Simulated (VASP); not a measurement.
Crystal: GaF.

```
CELL_PARAMETERS angstrom
0.00000 2.57696 2.57696
2.57696 0.00000 2.57696
2.57696 2.57696 0.00000
ATOMIC_POSITIONS crystal
Ga 0.25000 0.25000 0.25000
F 0.00000 0.00000 0.00000
```

The cell was built by a generator and needn't be a form met in nature.

```yaml
Program: VASP 6.6.1
Task: relaxation of cell and atoms
Functional: rev-vdW-DF2
Potentials_or_basis: VASP PAW PBE potentials, release 64 (Ga_d, F)
Cutoff: 600 eV
k_mesh: 9 × 9 × 9
Occupations: fermi-dirac, width 0.05 eV
Spin: no spin polarisation
```

At the start: pressure 13.2 GPa; volume 17.11 Å³/atom.

Q: Where does the relaxation end?

A: Over 14 steps the energy falls by 170.8 meV/atom and the volume is 22.18 Å³/atom (+29.6 %); space group F-43m (No. 216, to 0.05 Å).

Step by step:
| step | energy change (eV) | largest force (eV/Å) | pressure (GPa) | volume (Å³) |
| --- | --- | --- | --- | --- |
| 1 | 0.0000 | 0.0000 | 13.16 | 34.23 |
| 2 | -0.3223 | 0.0000 | 2.32 | 41.67 |
| 3 | -0.3339 | 0.0000 | -1.29 | 46.41 |
| 4 | -0.3416 | 0.0000 | -0.13 | 44.56 |
| 5 | -0.3415 | 0.0000 | 0.14 | 44.33 |
| 6 | -0.3415 | 0.0000 | 0.12 | 44.34 |
| 7 | -0.3415 | 0.0000 | 0.07 | 44.34 |
| 8 | -0.3415 | 0.0000 | 0.09 | 44.34 |
| 9 | -0.3415 | 0.0000 | 0.11 | 44.34 |
| 10 | -0.3415 | 0.0000 | 0.10 | 44.34 |
| 11 | -0.3415 | 0.0000 | 0.11 | 44.34 |
| 12 | -0.3415 | 0.0000 | 0.11 | 44.35 |
| 13 | -0.3415 | 0.0000 | 0.08 | 44.35 |
| 14 | -0.3415 | 0.0000 | 0.05 | 44.36 |

Final structure:
```yaml
crystal:
  lattice:
    - [0.00000, 2.80961, 2.80961]
    - [2.80961, 0.00000, 2.80961]
    - [2.80961, 2.80961, 0.00000]
  atoms:
    - { symbol: Ga, position: [0.25000, 0.25000, 0.25000] }
    - { symbol: F, position: [0.00000, 0.00000, 0.00000] }
```

Caveat: the volume moved by over 15 % at a fixed basis, so the end points are rough; the PAW data sets were made with another functional, which shifts forces and pressure a little.

Run time: the rev-vdW-DF2 cell relaxation behind this (2 atoms in its input) needed 9.1 min on one MPI rank of Intel Xeon Platinum 8259CL (Skylake/Cascade Lake). Command: `mpirun -np 1 vasp_std > vasp.out`. The host was shared with other jobs.
